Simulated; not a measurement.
Level of theory: DFT PBE, scalar-relativistic, plane waves, PAW. All cells share a 420 eV cutoff and Γ-centred k meshes spaced at most about 0.3 Å⁻¹ (about 0.25 or finer for metals, 2π included). No spin polarisation in the final relaxations.

These are static total energies at zero pressure.

Compare these two cells of Ti2WN3, each relaxed at this level.

A.

```cif
data_structure
_symmetry_space_group_name_H-M 'P-3m1'
_symmetry_Int_Tables_number 164
_cell_length_a 2.9741
_cell_length_b 2.9741
_cell_length_c 7.6612
_cell_angle_alpha 90.000
_cell_angle_beta 90.000
_cell_angle_gamma 120.000
_cell_volume 58.69
loop_
_atom_site_label
_atom_site_type_symbol
_atom_site_symmetry_multiplicity
_atom_site_Wyckoff_symbol
_atom_site_fract_x
_atom_site_fract_y
_atom_site_fract_z
_atom_site_occupancy
Ti1 Ti 2 d 0.33333 0.66667 0.65611 1
W1 W 1 a 0.00000 0.00000 0.00000 1
N1 N 2 d 0.66667 0.33333 0.82419 1
N2 N 1 b 0.00000 0.00000 0.50000 1
```

B.

```cif
data_structure
_symmetry_space_group_name_H-M 'P-6m2'
_symmetry_Int_Tables_number 187
_cell_length_a 2.8779
_cell_length_b 2.8779
_cell_length_c 8.3317
_cell_angle_alpha 90.000
_cell_angle_beta 90.000
_cell_angle_gamma 120.000
_cell_volume 59.76
loop_
_atom_site_label
_atom_site_type_symbol
_atom_site_symmetry_multiplicity
_atom_site_Wyckoff_symbol
_atom_site_fract_x
_atom_site_fract_y
_atom_site_fract_z
_atom_site_occupancy
Ti1 Ti 2 g 0.00000 0.00000 0.84030 1
W1 W 1 b 0.00000 0.00000 0.50000 1
N1 N 2 i 0.66667 0.33333 0.66092 1
N2 N 1 e 0.66667 0.33333 0.00000 1
```

Task: Which would you expect to be lower, and how large is the difference?

Result: B is lower, by 19 meV/atom. A has Ti and W ordered on rock salt sites, space group P-3m1 (No. 164), 9.8 Å³/atom and no gap on its mesh; B has Ti and W ordered on tungsten carbide sites, space group P-6m2 (No. 187), 10.0 Å³/atom and no gap. In A, Ti is surrounded by 6 N at 2.09–2.15 Å, 9 Ti at 2.94–2.97 Å and 3 W at 3.14 Å; W is surrounded by 6 N at 2.18 Å, 6 W at 2.97 Å and 6 Ti at 3.14 Å; N on a site of symmetry 3m is surrounded by 3 Ti at 2.15 Å and 3 W at 2.18 Å; 1 more site not described. In B, Ti has 6 N at 2.13–2.23 Å, 1 Ti at 2.66 Å, 1 W at 2.84 Å and 6 Ti at 2.88 Å; W has 6 N at 2.13 Å, 2 Ti at 2.84 Å and 6 W at 2.88 Å; N on a site of symmetry 3m has 3 W at 2.13 Å and 3 Ti at 2.23 Å; 1 more site not described. Both come from invented guesses. A third cell relaxed alike, in R32, lies 27 meV/atom below the lower of the two.

These runs have no spin–orbit coupling, which can matter for W. With atoms moved at random, P-6m2 came back. Other cells relaxed within their symmetry can be saddle points.

Run times: 3 of the runs behind this (PBE cell relaxation; inputs of 6 atoms) took 59 s to 3.2 min of wall time each, on one thread of Arm Neoverse V1. Launch command: `dft run input.yaml --threads 1 --pin off --max-ram 2560MiB --backend cpu --events-out ev --progress --plain --runs-dir out`. The hosts were shared with other jobs. The program was a development build.
